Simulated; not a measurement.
A relaxed cell of CdS is given with its symmetry left out. The cell was found from a structure generator's guess, not taken from experiment.

These are results of DFT PBE, scalar-relativistic, plane waves, PAW, not measurements. Cutoff 420 eV, Γ-centred mesh, Gaussian smearing, no spin polarisation.

```
Cd S
1.0
     5.27507    0.00000    0.00000
     0.00000    5.27507    0.00000
     0.00000    0.00000    5.27507
Cd S
3 3
Direct
  0.00000 0.50000 0.00000
  0.00000 0.00000 0.50000
  0.50000 0.00000 0.00000
  0.50000 0.00000 0.50000
  0.50000 0.50000 0.00000
  0.00000 0.50000 0.50000
```

Energies over the elements count from the elements' standard structures at the same level, with no fitted energy shifts.

Q: Find its symmetry and describe it.

A: Pm-3m (No. 221). Conventional cell: a = 5.275 Å. Around Cd lie 4 S at 2.64 Å; around S lie 4 Cd at 2.64 Å.

Q: How far does it lie from the elements in energy?

A: 0.00 eV/atom. The formation energy is too near zero to say whether this cell lies below the elements.

Q: Is it a metal?

A: Yes, bands cross the Fermi level on the 8×8×8 mesh.

Q: From what recipe could a structure generator have reached it?

A: One such recipe: 4-connected net, two elements alternating (Pm-3m, No. 221). Other recipes can lead to the same cell.

The last run used an 8×8×8 mesh for its 6-atom cell and Gaussian smearing of 0.10 eV. The k mesh leaves some 4 meV/atom of noise in the energy of each metallic cell. The cell is a metal run without spin; a magnetic state may lie lower. The reference form of S is held partly by dispersion forces, which this level lacks. Symmetry constrained the relaxation, so the result can be a saddle point. Another cell of CdS relaxed alike, in I4mm, lies 0.53 eV/atom lower, so this cell isn't the stable form at this level.

Wall time of the runs, where recorded: PBE single point (6 atoms), 1.7 s; PBE cell relaxation (3 runs, 2 to 6 atoms), 9.5 to 26 s each. They ran on one thread of Intel Xeon Gold 6455B (Sapphire Rapids). Launch command: `dft run input.yaml --threads 1 --pin off --max-ram 2048MiB --backend cpu --events-out ev --progress --plain --runs-dir out`. This isn't a like-for-like benchmark. The hosts were shared, and the program was a development build.
